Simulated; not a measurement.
Theory: DFT PBE, scalar-relativistic, plane waves, PAW. All cells share a 420 eV cutoff and Γ-centred k meshes spaced at most about 0.3 Å⁻¹ (about 0.25 or finer for metals, 2π included). Spin is collinear in cells that carry moments; the others ran without spin or lost their moments.

Temperature and zero-point effects are left out.

Two forms of Yb2ReS4 were relaxed alike.

A. (parallel moments up to 1.3 μB)

```
CELL_PARAMETERS angstrom
3.96934 -5.33547 0.00000
3.96934 5.33547 0.00000
0.00000 0.00000 3.74082
ATOMIC_POSITIONS crystal
Yb 0.50000 0.00000 0.50000
Yb 0.00000 0.50000 0.50000
Re 0.00000 0.00000 0.00000
S 0.79437 0.79437 0.50000
S 0.20563 0.20563 0.50000
S 0.76526 0.23473 0.00000
S 0.23473 0.76526 0.00000
```

B. (no moments)

```
CELL_PARAMETERS angstrom
3.94721 -5.27808 0.00000
3.94721 5.27808 0.00000
0.00000 0.00000 3.75310
ATOMIC_POSITIONS crystal
Yb 0.50000 0.00000 0.50000
Yb 0.00000 0.50000 0.50000
Re 0.00000 0.00000 0.00000
S 0.80051 0.80051 0.50000
S 0.19949 0.19949 0.50000
S 0.76164 0.23836 0.00000
S 0.23836 0.76164 0.00000
```

**Question.** Which magnetic state is lower, and by how much?

**Answer.** A is lower, by 13 meV/atom. The two are one arrangement of atoms in two magnetic states, so this is the energy between those states, with the strain that each brings. A has space group Cmmm (No. 65), 22.6 Å³/atom and no gap on its mesh; B has space group Cmmm (No. 65), 22.3 Å³/atom and no gap. In A, around Yb lie 6 S at 2.69–2.73 Å; around Re lie 6 S at 2.48–2.50 Å; S on a site of symmetry 2mm is surrounded by 2 Re at 2.48 Å and 2 Yb at 2.69 Å; 1 more site not described. In B, Yb is surrounded by 6 S at 2.67–2.73 Å; Re is surrounded by 6 S at 2.45–2.52 Å; S on a site of symmetry 2mm is surrounded by 2 Re at 2.45 Å and 2 Yb at 2.67 Å; 1 more site not described. Both come from invented guesses.

For metals, differences of a few meV/atom aren't resolved. Spin–orbit coupling, which can matter for Re, is left out. In Cmmm at 22.3 Å³/atom an odd number of electrons in the primitive cell allows no gap without spin; a larger cell or a magnetic state could open one. The 4f shell of Yb is treated without a Hubbard U. Another magnetic order may lie lower. Cells relaxed within their symmetry can be saddle points.
